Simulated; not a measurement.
## ZrO₂ — field gradients at the nuclei

The cell is an entry of the Crystallography Open Database (COD) whose atoms were relaxed with PBE, the cell held.

```yaml
crystal:
  lattice:
    - [5.21300, 0.00000, 0.00000]
    - [0.00000, 4.96700, 0.00000]
    - [-0.93808, 0.00000, 5.23461]
  atoms:
    - { symbol: Zr, position: [0.27212, 0.04023, 0.21128] }
    - { symbol: Zr, position: [0.72788, 0.54023, 0.28872] }
    - { symbol: Zr, position: [0.72788, 0.95977, 0.78872] }
    - { symbol: Zr, position: [0.27212, 0.45977, 0.71128] }
    - { symbol: O, position: [0.04348, 0.28450, 0.38209] }
    - { symbol: O, position: [0.95652, 0.78450, 0.11791] }
    - { symbol: O, position: [0.95652, 0.71550, 0.61791] }
    - { symbol: O, position: [0.04348, 0.21550, 0.88209] }
    - { symbol: O, position: [0.45741, 0.75053, 0.47639] }
    - { symbol: O, position: [0.54259, 0.25053, 0.02361] }
    - { symbol: O, position: [0.54259, 0.24947, 0.52361] }
    - { symbol: O, position: [0.45741, 0.74947, 0.97639] }
```

Atoms are numbered from 1 in the order listed; like atoms form one site, named after its first atom.

Method: Kohn–Sham DFT, r2SCAN, plane waves and PAW (field gradients read without the response of the frozen cores, which leaves them typically 4 to 6 % off), scalar-relativistic, 500 eV cutoff, Γ-centred 5×5×5 k-points, Fermi–Dirac smearing 0.02 eV.

Conventions: |V_zz| ≥ |V_yy| ≥ |V_xx|, η = (V_xx − V_yy)/V_zz, C_Q = eQV_zz/h.

⁹¹Zr: I = 5/2, Q = -176.0 mb; O-17: I = 5/2, Q = -25.58 mb. Nuclear quadrupole moments: year-2017 set (Pyykkö).

Question: Which values are expected at the nuclei?

Answer: 

```json
{"site": "Zr", "atoms (order as listed)": "1, 2, 3, 4", "first shell": "7 O at 2.02–2.24 Å", "V_zz (10²¹ V/m²)": "-4.27", "η": "0.40", "C_Q (MHz)": "18.2"}
{"site": "O5", "atoms (order as listed)": "5, 6, 7, 8", "first shell": "3 Zr at 2.02–2.12 Å", "V_zz (10²¹ V/m²)": "-1.24", "η": "0.87", "C_Q (MHz)": "0.768"}
{"site": "O9", "atoms (order as listed)": "9, 10, 11, 12", "first shell": "4 Zr at 2.12–2.24 Å", "V_zz (10²¹ V/m²)": "-1.63", "η": "0.75", "C_Q (MHz)": "1.01"}
```

At this cell the r2SCAN pressure is 10 GPa (principal stresses up to 15 GPa in size), so with r2SCAN the cell would grow if it were relaxed. The entry's cell may itself be off. Without spin–orbit coupling (the program notes it for Zr) the gradients can shift by some per cent, and by up to a factor of two, as the program warns.

Run time: the run behind this (12 atoms in its input) took 53 s on one thread of Intel Xeon Platinum 8259CL (Skylake/Cascade Lake), with a peak memory of 0.87 GiB. Launch command: `dft run input.yaml --threads 1 --pin off --max-ram 3072MiB --backend cpu --events-out ev --progress --plain --runs-dir out`. The host was shared with other jobs. The program was a development build.
